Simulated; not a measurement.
## MgSn₂N₂ (P-3m1) at 3 levels of theory

One geometry, relaxed with PBE; plane waves with PAW potentials, scalar-relativistic. No spin polarisation. Gaps are the least over mesh and band path; pressure is positive in compression, and isn't given for hybrids.

```
CELL_PARAMETERS angstrom
3.25684 0.00000 0.00000
-1.62842 2.82050 0.00000
0.00000 0.00000 9.12007
ATOMIC_POSITIONS crystal
Mg 0.00000 0.00000 0.00000
Sn 0.66667 0.33333 0.28763
Sn 0.33333 0.66667 0.71237
N 0.33333 0.66667 0.14485
N 0.66667 0.33333 0.85515
```

```
level  cutoff (eV)   k mesh  gap (eV)  pressure (GPa)
  PBE          420  12×12×4      0.89             0.0
```

Task: What comes out on the same cell with r2SCAN, HSE06?

Result:
```csv
level,cutoff (eV),k mesh,gap (eV),pressure (GPa)
r2SCAN,500,12×12×4,1.15,-3.0
HSE06,420,6×6×4,1.47,-
```

The cell holds layers, chains or molecules and no dispersion correction was added, so their binding is poorly described.

The structure comes from a proposed guess; another structure or a mixture of phases may lie lower.

Time and hardware: 5 of the runs behind this (inputs of 5 atoms) took 9.3 s to 11 min of wall time each (median 44 s), on one thread of Intel Xeon 6975P-C (Granite Rapids). The hosts were shared, so the times are rough. The program was a development build.
